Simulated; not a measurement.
Theory: DFT PBE, scalar-relativistic, plane waves, PAW. All cells share a 420 eV cutoff and Γ-centred k meshes spaced about 0.3 Å⁻¹ or finer (0.25 for metals, 2π included). No spin polarisation.

All energies are static (0 K, no zero-point motion).

Compare these two cells of BeTe6, each relaxed at this level.

A.

```
Be Te
1.0
     7.50174    0.00000    0.00000
     0.00000    7.50174    0.00000
     0.00000    0.00000    4.52149
Be Te
1 6
Direct
  0.50000 0.50000 0.00000
  0.68658 0.68658 0.67676
  0.31342 0.31342 0.67676
  0.68658 0.31342 0.32324
  0.31342 0.68658 0.32324
  0.50000 0.00000 0.00000
  0.00000 0.50000 0.00000
```

B.

```
Be Te
1.0
    10.28144    0.00000    0.00000
    -5.14072    8.90399    0.00000
     0.00000    0.00000    3.29391
Be Te
1 6
Direct
  0.00000 0.00000 0.00000
  0.66321 0.00000 0.00000
  0.00000 0.66321 0.00000
  0.33679 0.33679 0.00000
  0.22627 0.00000 0.00000
  0.00000 0.22627 0.00000
  0.77373 0.77373 0.00000
```

Problem. Which form is favoured at zero pressure, and by what margin per atom?

Solution. A is lower, by 40 meV/atom. A has space group P-42m (No. 111), 36.4 Å³/atom and no gap on its mesh; B has space group P-62m (No. 189), 43.1 Å³/atom and no gap. Counting Te atoms around Be (those within 1.25 times the shortest such distance or 1.15 times the sum of covalent radii, 1.27 where that leaves under three), A has Be 4 and B has Be 3. Even the lower one lies +0.06 eV/atom against the reference forms of the elements (uncorrected), so neither is stable at this level. In A, Be has 4 Te at 2.46 Å; Te on a site of symmetry m has 1 Be at 2.46 Å and 4 Te at 3.10–3.22 Å; around Te on a site of symmetry 222 lie 4 Te at 3.10 Å. In B, around Be lie 3 Te at 2.33 Å, 2 Be at 3.29 Å and 3 Te at 3.46 Å; around Te on its first site lie 2 Te at 3.06 Å, 2 Te at 3.29 Å and 1 Be at 3.46 Å; Te on its second site has 1 Be at 2.33 Å and 2 Te at 3.06 Å. Both come from trial cells of a structure search.

Weakly bound directions are ill-defined at this level, which has no dispersion term (P-62m), and this can change margins and order among such cells. Spin–orbit coupling, which can matter for Te, is left out. A has imaginary phonons (to 46i cm⁻¹ on its k mesh, which matters in a metal), so it may be a saddle point. Other cells relaxed within their symmetry can be saddle points.

Wall times, where recorded: PBE cell relaxation (2 runs, 7 atoms), 5.1 to 9.7 min each on one thread; PBE phonon run, 10 min on 3 threads. They ran on Arm Neoverse V2. Launch command of the longest: `dft run input.yaml --threads 3 --pin off --max-ram 7680MiB --backend cpu --events-out ev --progress --plain --runs-dir out`. The times give a sense of scale, and aren't a controlled comparison. The hosts were shared, and the program was a development build.
